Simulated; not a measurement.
The calculation used DFT PBE, scalar-relativistic, plane waves, PAW. Settings: cutoff 420 eV, Γ-centred meshes spaced at most about 0.3 Å⁻¹, and about 0.25 Å⁻¹ or finer for metals (2π included), Gaussian smearing. Spin is collinear in cells that carry moments; the others ran without spin or lost their moments.

Each guess is relaxed in cell and atoms at zero pressure, on a coarse mesh first where it starts far from rest and then on a converged one. The steps can't lower the symmetry of the start, but it can rise. Energies are static (0 K, no zero-point motion).

Two unrelaxed guesses for Sc2TaO2:

A.

```xyz
5
Lattice="0.0000 2.4792 5.3824 2.4541 0.0000 5.3824 2.4541 2.4792 0.0000" Properties=species:S:1:pos:R:3 pbc="T T T"
Sc    3.6811    3.7188    8.0735
Sc    1.2270    1.2396    2.6912
Ta    0.0000    0.0000    0.0000
O     2.4541    2.4792    3.9097
O     2.4541    2.4792    6.8550
```

B.

```xyz
5
Lattice="-1.9620 1.9620 4.5237 1.9620 -1.9620 4.5237 1.9620 1.9620 -4.5237" Properties=species:S:1:pos:R:3 pbc="T T T"
Sc    0.0000    0.0000    3.3478
Sc    0.0000    0.0000    5.6996
Ta    0.0000    0.0000    0.0000
O     1.9620    0.0000    2.2618
O     0.0000    1.9620    2.2618
```

Problem. Do they relax into the same structure? If not, which is lower?

Solution. No. B ends lower, by 84 meV/atom. A: Fmmm at 13.1 Å³/atom → I4/mmm at 17.3 Å³/atom; B: I4/mmm at 13.9 Å³/atom → I4/mmm at 16.9 Å³/atom. Counting O atoms around Sc and Ta (those within 1.25 times the shortest such distance or 1.15 times the sum of covalent radii, 1.27 where that leaves under three; the shortest distance is added where it exceeds 1.18 times the sum of covalent radii), the end of A has Sc 4, Ta 2 and the end of B has Sc 4, Ta 8 from 3.9 Å. End of A. Conventional cell: a = 4.190 Å, c = 9.840 Å. Sc is surrounded by 4 O at 2.14 Å, 4 Sc at 2.96 Å and 4 Ta at 3.23 Å; Ta is surrounded by 2 O at 2.05 Å and 8 Sc at 3.23 Å; O has 1 Ta at 2.05 Å and 4 Sc at 2.14 Å. End of B. Conventional cell: a = 3.473 Å, c = 14.025 Å. Sc has 4 O at 2.04 Å, 4 Sc at 3.26 Å, 4 Ta at 3.46 Å and 4 Sc at 3.47 Å; Ta is surrounded by 8 Sc at 3.46 Å, 4 Ta at 3.47 Å and 8 O at 3.91 Å; around O lie 4 Sc at 2.04 Å, 4 O at 2.46 Å, 4 O at 3.47 Å and 4 Ta at 3.91 Å.

Ends held by symmetry can be saddle points. Spin–orbit coupling, which can matter for Ta, is left out. In I4/mmm at 17.3 Å³/atom an odd number of electrons in the primitive cell allows no gap without spin; a larger cell or a magnetic state could open one. A magnetic state wasn't ruled out in cells without spin, among them I4/mmm at 17.3 Å³/atom. The magnetic state reached may not be the lowest. Some structure types and database cells were kept out of the candidates from the start, so a known form may be missing.
